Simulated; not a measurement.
Computed with DFT PBE, scalar-relativistic, plane waves, PAW. Several structures of Ge₂As were relaxed, and the powder pattern of one of them was computed from 10° to 70° in 2θ (λ = 1.5406 Å; lines under 1 % are left out).

Cu Kα1 powder pattern (kinematic, no thermal factors).
2θ (°) (relative intensity): 34.05 (100), 35.91 (86), 48.92 (36), 50.32 (65), 62.16 (17)

Problem. Which structure gives it?
A.

```cif
data_structure
_symmetry_space_group_name_H-M 'Fm-3m'
_symmetry_Int_Tables_number 225
_cell_length_a 6.4974
_cell_length_b 6.4974
_cell_length_c 6.4974
_cell_angle_alpha 90.000
_cell_angle_beta 90.000
_cell_angle_gamma 90.000
_cell_volume 274.30
loop_
_atom_site_label
_atom_site_type_symbol
_atom_site_symmetry_multiplicity
_atom_site_Wyckoff_symbol
_atom_site_fract_x
_atom_site_fract_y
_atom_site_fract_z
_atom_site_occupancy
Ge1 Ge 8 c 0.25000 0.75000 0.75000 1
As1 As 4 a 0.00000 0.00000 0.00000 1
```

B.

```cif
data_structure
_symmetry_space_group_name_H-M 'I4_1/amd:1'
_symmetry_Int_Tables_number 141
_cell_length_a 5.2619
_cell_length_b 5.2619
_cell_length_c 8.5191
_cell_angle_alpha 90.000
_cell_angle_beta 90.000
_cell_angle_gamma 90.000
_cell_volume 235.87
loop_
_atom_site_label
_atom_site_type_symbol
_atom_site_symmetry_multiplicity
_atom_site_Wyckoff_symbol
_atom_site_fract_x
_atom_site_fract_y
_atom_site_fract_z
_atom_site_occupancy
Ge1 Ge 8 e 0.00000 0.00000 0.32879 1
As1 As 4 a 0.00000 0.00000 0.00000 1
```

C.

```cif
data_structure
_symmetry_space_group_name_H-M 'P6_3/mmc'
_symmetry_Int_Tables_number 194
_cell_length_a 3.7787
_cell_length_b 3.7787
_cell_length_c 9.9834
_cell_angle_alpha 90.000
_cell_angle_beta 90.000
_cell_angle_gamma 120.000
_cell_volume 123.45
loop_
_atom_site_label
_atom_site_type_symbol
_atom_site_symmetry_multiplicity
_atom_site_Wyckoff_symbol
_atom_site_fract_x
_atom_site_fract_y
_atom_site_fract_z
_atom_site_occupancy
Ge1 Ge 4 f 0.33333 0.66667 0.41348 1
As1 As 2 b 0.00000 0.00000 0.25000 1
```

D.

```cif
data_structure
_symmetry_space_group_name_H-M 'P-3m1'
_symmetry_Int_Tables_number 164
_cell_length_a 3.8303
_cell_length_b 3.8303
_cell_length_c 4.7763
_cell_angle_alpha 90.000
_cell_angle_beta 90.000
_cell_angle_gamma 120.000
_cell_volume 60.69
loop_
_atom_site_label
_atom_site_type_symbol
_atom_site_symmetry_multiplicity
_atom_site_Wyckoff_symbol
_atom_site_fract_x
_atom_site_fract_y
_atom_site_fract_z
_atom_site_occupancy
Ge1 Ge 2 d 0.66667 0.33333 0.67457 1
As1 As 1 a 0.00000 0.00000 0.00000 1
```

Solution. B. Its strongest line, at 2θ = 34.05°, has d = λ/(2 sin θ) = 2.631 Å and is the (2 0 0) reflection of the conventional I4_1/amd cell with a = 5.262 Å, c = 8.519 Å. The others have their strongest lines at 39.2° (A); 32.7° (C); 32.8° (D).

The cells needn't be stable.
